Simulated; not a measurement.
Al₂BAs₃, ordered on the zincblende lattice (Imm2) with 6 atoms a cell, relaxed with r2SCAN. The symmetry is Imm2 (No. 44, orthorhombic); a = 3.770 Å, b = 11.425 Å, c = 5.464 Å in the conventional setting, 19.61 Å³ an atom. B is surrounded by 4 As at 2.09–2.21 Å; As is surrounded by 2 B at 2.21 Å and 2 Al at 2.46 Å; Al is surrounded by 4 As at 2.42–2.46 Å; As is surrounded by 1 B at 2.09 Å and 3 Al at 2.42–2.45 Å.

```cif
data_structure
_symmetry_space_group_name_H-M 'Imm2'
_symmetry_Int_Tables_number 44
_cell_length_a 3.7697
_cell_length_b 11.4251
_cell_length_c 5.4644
_cell_angle_alpha 90.000
_cell_angle_beta 90.000
_cell_angle_gamma 90.000
_cell_volume 235.35
loop_
_atom_site_label
_atom_site_type_symbol
_atom_site_symmetry_multiplicity
_atom_site_Wyckoff_symbol
_atom_site_fract_x
_atom_site_fract_y
_atom_site_fract_z
_atom_site_occupancy
B1 B 2 a 0.00000 0.00000 0.00648 1
As1 As 2 b 0.50000 0.00000 0.79504 1
Al1 Al 4 d 0.50000 0.16296 0.50069 1
As2 As 4 d 0.00000 0.15055 0.22355 1
```

4 runs of a plane-wave code on this cell differ in the functional (and in the settings that go with it). Levels are in eV from each run's valence top; v1 is the last filled band, c1 the first empty one.

Run A, mean stress 0.0 GPa (compression positive):
```tsv
point	v5	v3	v1	c1	c2	c3
Γ	-3.10	-0.44	0.00	1.48	2.89	3.07
X	-3.38	-2.08	-0.35	1.08	1.75	3.37
F₀	-3.61	-2.95	-1.71	1.71	1.78	2.32
Λ₀	-2.62	-1.11	-0.74	1.12	2.29	3.03
```

Run B, mean stress +1.8 GPa (compression positive):
```tsv
point	v5	v3	v1	c1	c2	c3
Γ	-3.01	-0.44	0.00	1.18	2.35	2.68
X	-3.26	-2.05	-0.32	0.77	1.47	2.92
F₀	-3.50	-2.84	-1.65	1.38	1.44	2.03
Λ₀	-2.53	-1.06	-0.69	0.86	1.94	2.52
```

Run C, mean stress -0.4 GPa (compression positive):
```tsv
point	v5	v3	v1	c1	c2	c3
Γ	-3.27	-0.46	0.00	2.59	3.88	4.04
X	-3.58	-2.20	-0.38	2.08	2.80	4.42
F₀	-3.85	-3.13	-1.81	2.68	2.74	3.37
Λ₀	-2.78	-1.17	-0.80	2.17	3.32	4.00
```

Run D, mean stress -0.2 GPa (compression positive):
```tsv
point	v5	v3	v1	c1	c2	c3
Γ	-3.23	-0.46	0.00	1.93	3.23	3.38
X	-3.54	-2.16	-0.36	1.42	2.13	3.75
F₀	-3.79	-3.08	-1.78	2.02	2.08	2.70
Λ₀	-2.74	-1.15	-0.78	1.52	2.66	3.34
```

Task: Match the runs to PBE, r2SCAN, HSE06, PBE0.

Result: A is r2SCAN, B is PBE, C is PBE0, D is HSE06. In order of the gap: PBE 0.77, r2SCAN 1.08, HSE06 1.42, PBE0 2.08 eV.

The cell comes from a prototype generator: it can be a known phase or a hypothetical one. Spin polarisation is off.

Spin-orbit coupling is left out.

The program warns that its thresholds are loose for a hybrid's stress.

Wall-clock times with 6 atoms in the input: PBE band structure, 14 s; r2SCAN single point, 23 s; PBE relaxation, 58 s; r2SCAN relaxation, 67 s; HSE06 single point, 4.8 min; PBE0 single point, 5 min. They ran on 4 threads of Arm Neoverse V2. Launch command: `dft run input.yaml --threads 4 --pin off --max-ram 6451MiB --backend cpu --events-out ev --progress --plain --runs-dir out`. This isn't a like-for-like benchmark. The hosts were shared, and the program was a development build.
